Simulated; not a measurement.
Two states of RuN

```
Ru N
1.0
     4.27823    2.13911    2.13911
     2.13911    4.27823    2.13911
     2.13911    2.13911    4.27823
Ru N
2 2
Direct
  0.00000 0.00000 0.00000
  0.50000 0.50000 0.50000
  0.25000 0.25000 0.25000
  0.75000 0.75000 0.75000
```

The numbers come from plane-wave PAW DFT: r2SCAN, 500 eV, 7×7×7 Γ-centred k points, fermi-dirac occupations (width 0.0969 eV). Nothing was relaxed.

State A: Ru1 up, Ru2 up (collinear spin). State B: Ru1 up, Ru2 down (collinear spin).

Task: Compare the two self-consistent states.

Result: State A is lower by 43.9 meV an atom at zero smearing; in free energy at this smearing B lies +36.8 meV an atom from A.

```
state  free energy (meV/atom)  largest moment in a small sphere (μB)  net moment (μB/cell)  gap on mesh (eV)  pressure (GPa)  largest force (eV/Å)
    A                     0.0                                   0.84                  2.42             metal             5.3                  0.00
    B                    36.8                                   0.57                  0.00             metal             3.9                  0.00
```

Origin: a known structure type with other elements, at an estimated volume, so it need not be a known compound. Caveats: the k mesh is coarse if the cell is a metal.

Of two timed runs behind this (inputs of 4 atoms), the shorter needed 31 s of wall time and the longer 36 s, on one thread (processor not recorded). The program was a development build.
